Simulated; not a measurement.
## Competing defect configurations in rocksalt PbSe, charge 0

Calculated with an electronic-structure code (density functional theory, PAW, plane waves); no spin–orbit coupling unless a column names it. Supercell Se33Pb32, charge 0, a = 12.200 Å, b = 12.200 Å, c = 12.200 Å, α = 90.00°, β = 90.00°, γ = 90.00°, the single k point (¼, ¼, ¼) without its symmetry partners. All starts hold the same atoms, so total energies compare directly. Each was relaxed with PBEsol in a fixed cell; other functionals are single points on PBEsol atoms.

Starts (places in fractions of the cell):
- start 1: an added Se started as a split pair with a Se atom at (0.250, 0.500, 0.500)
- start 2: Se started in the widest void at (0.375, 0.375, 0.375)

Problem. Which start is likely to end lowest, and by about how much?

Solution. All starts ended in one structure, by their energies and neighbours.

```
  start  PBEsol energy above the lowest (eV)  HSE06 energy above the lowest (eV)  moment (μB; PBEsol, HSE06)        nearest atoms at the end (Å)
start 1                                 0.00                                0.00                 0 (no spin)  Se 2.47, Se 2.54, Pb 2.74, Pb 2.74
start 2                                 0.00                                0.00                 0 (no spin)  Se 2.48, Se 2.53, Pb 2.74, Pb 2.74
```

In start 2 an atom moved over 1.2 Å, so the end is another structure than the start's name says.

Nearest atoms count from the first placed atom, else from the first vacant site. Each end is a point of small forces, not tested as a minimum, and a lower structure may exist that no start reached.

Timing: 4 timed runs behind this (inputs of 65 atoms) needed 13 to 58 s of wall time each, on one NVIDIA GB200 GPU, with 8 threads of Arm Neoverse V2. For example: PBEsol relaxation, 13 s; HSE06 single point (2 runs), 57 to 58 s each. Launch command: `dft run in.yaml --threads 8 --pin off --max-ram 118750MiB --runs-dir r --events-out ev --progress --plain --backend cuda --devices 0, --max-vram 170GiB`. Each time covers all that its run computed. The hosts were shared, so the times are rough. The program was a development build.
